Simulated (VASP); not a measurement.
Write the native input for VASP 6.6.1 that does the following.

| Property | Result |
| --- | --- |
| Task | single point |
| Functional | r2SCAN |
| Potentials or basis | VASP PAW PBE potentials, release 64 (Ta_pv) |
| Cutoff | 520 eV |
| k mesh | 3 × 3 × 3 |
| Occupations | gaussian, width 0.1 eV |
| Spin | no spin polarisation |
| Dipole correction | no |
| Further INCAR settings | ALGO = Normal; EDIFF = 1e-07; NBANDS = 78 |

Ta:

```
CELL_PARAMETERS angstrom
3.41912 1.97403 5.83098
-3.41912 1.97403 5.83098
0.00000 -3.94806 5.83098
ATOMIC_POSITIONS crystal
Ta 0.01019 0.65361 0.01019
Ta 0.01019 0.01019 0.65361
Ta 0.65361 0.01019 0.01019
Ta 0.98981 0.34639 0.98981
Ta 0.34639 0.98981 0.98981
Ta 0.98981 0.98981 0.34639
Ta 0.22118 0.63060 0.22118
Ta 0.22118 0.22118 0.63060
Ta 0.63060 0.22118 0.22118
Ta 0.77882 0.36940 0.77882
Ta 0.36940 0.77882 0.77882
Ta 0.77882 0.77882 0.36940
```

The cell was built by a generator and needn't be a form met in nature.

One way to write it, as run:

POSCAR

```
Ta
1.0
    3.4191216666      1.9740308146      5.8309774820
   -3.4191216666      1.9740308146      5.8309774820
    0.0000000000     -3.9480616291      5.8309774820
Ta
12
Direct
    0.0101900000      0.6536100000      0.0101900000
    0.0101900000      0.0101900000      0.6536100000
    0.6536100000      0.0101900000      0.0101900000
    0.9898100000      0.3463900000      0.9898100000
    0.3463900000      0.9898100000      0.9898100000
    0.9898100000      0.9898100000      0.3463900000
    0.2211800000      0.6306000000      0.2211800000
    0.2211800000      0.2211800000      0.6306000000
    0.6306000000      0.2211800000      0.2211800000
    0.7788200000      0.3694000000      0.7788200000
    0.3694000000      0.7788200000      0.7788200000
    0.7788200000      0.7788200000      0.3694000000
```

INCAR.step1

```
PREC = Accurate ; ENCUT = 520
ISMEAR = 0 ; SIGMA = 0.1
LREAL = False ; LASPH = True
NELM = 100 ; NBANDS = 78
GGA = PE ; ALGO = Normal
EDIFF = 1E-4 ; LWAVE = True
LCHARG = False
```

INCAR.step2

```
PREC = Accurate ; ENCUT = 520
EDIFF = 1E-7 ; ISMEAR = 0
SIGMA = 0.1 ; LREAL = False
LASPH = True ; NELM = 100
ALGO = Normal ; ISIF = 2
LWAVE = False ; LCHARG = True
METAGGA = R2SCAN ; LMIXTAU = True
LELF = True ; LVHAR = True
NBANDS = 78 ; ISTART = 1
```

KPOINTS

```
regular mesh
0
Gamma
  3 3 3
```

Potentials or basis: VASP PAW PBE potentials, release 64 (Ta_pv).

Run with:

```sh
$ cat potpaw_PBE.64/Ta_pv/POTCAR > POTCAR
$ cp INCAR.step1 INCAR
$ mpirun -np 1 vasp_std > vasp.out
$ cp INCAR.step2 INCAR
$ mpirun -np 1 vasp_std > vasp.out
```

Results of the run:

| Item | Value |
| --- | --- |
| Pressure | 52.8 GPa |
| Largest force | 5.023 eV/Å |
| Band gap on the k mesh | none (metal or under the smearing width) |

Caveat: the k mesh is coarse (spacing up to 0.37 Å⁻¹), so the values aren't converged; the pressure on the cell as given is tens of GPa; the PAW data sets were made with another functional, which shifts forces and pressure a little.

Run time: 13 min on 1 thread of Intel(R) Xeon(R) Platinum 8559C (Emerald Rapids) (shared host), peak memory 0.43 GiB.
